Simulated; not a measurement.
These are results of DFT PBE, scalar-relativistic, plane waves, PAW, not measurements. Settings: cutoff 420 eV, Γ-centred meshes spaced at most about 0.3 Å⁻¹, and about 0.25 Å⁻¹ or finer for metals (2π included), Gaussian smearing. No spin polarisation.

Each guess is relaxed in cell and atoms at zero pressure, on a coarse mesh first where it starts far from rest and then on a converged one. The steps can't lower the symmetry of the start, but it can rise. Energies are static (0 K, no zero-point motion).

Two unrelaxed guesses for Hf3SnSe8:

A.

Space group P-3m1 (No. 164). a = 3.759 Å, b = 3.759 Å, c = 25.587 Å, α = 90.00°, β = 90.00°, γ = 120.00°
| atom | site | symmetry | x | y | z |
| --- | --- | --- | --- | --- | --- |
| Hf | 2c | 3m. | 0.0000 | 0.0000 | 0.7500 |
| Hf | 1b | -3m. | 0.0000 | 0.0000 | 0.5000 |
| Sn | 1a | -3m. | 0.0000 | 0.0000 | 0.0000 |
| Se | 2d | 3m. | 0.6667 | 0.3333 | 0.9396 |
| Se | 2d | 3m. | 0.6667 | 0.3333 | 0.1896 |
| Se | 2d | 3m. | 0.6667 | 0.3333 | 0.4396 |
| Se | 2d | 3m. | 0.6667 | 0.3333 | 0.6896 |

B.

Space group P2/m (No. 10). a = 6.165 Å, b = 7.657 Å, c = 6.631 Å, α = 90.00°, β = 90.00°, γ = 90.00°
```
atom  site  symmetry       x       y       z
  Hf    2i         2  0.0000  0.7500  0.0000
  Hf    1c       2/m  0.0000  0.0000  0.5000
  Sn    1f       2/m  0.0000  0.5000  0.5000
  Se    2m         m  0.2500  0.0000  0.8333
  Se    4o         1  0.2500  0.7500  0.3333
  Se    2n         m  0.2500  0.5000  0.8333
```

Question: Do they relax into the same structure? If not, which is lower?

Answer: No. A ends lower, by 36 meV/atom. A: P-3m1 at 26.1 Å³/atom → P-3m1 at 29.3 Å³/atom; B: P2/m at 26.1 Å³/atom → P2/m at 29.9 Å³/atom. Counting Se atoms around Hf and Sn (those within 1.25 times the shortest such distance or 1.15 times the sum of covalent radii), the end of A and the end of B both have Hf 6, Sn 6. End of A. Conventional cell: a = 3.797 Å, c = 28.197 Å. Hf on a site of symmetry 3m is surrounded by 6 Se at 2.69 Å; Sn has 6 Se at 2.72 Å; around Se on its first site lie 3 Hf at 2.69 Å; 4 more sites not described. End of B. Conventional cell: a = 6.586 Å, b = 7.628 Å, c = 7.153 Å, β = 90.0°. Around Hf on a site of symmetry 2 lie 6 Se at 2.69–2.71 Å; around Sn lie 6 Se at 2.74–2.75 Å; around Se on a site of symmetry m lie 3 Hf at 2.69–2.70 Å; 3 more sites not described.

Ends held by symmetry can be saddle points. No dispersion correction is applied, so the spacing and binding between layers, chains or molecules are poorly described (P-3m1, P2/m), and this can change margins and order among such cells. Spin–orbit coupling, which can matter for Hf, is left out.
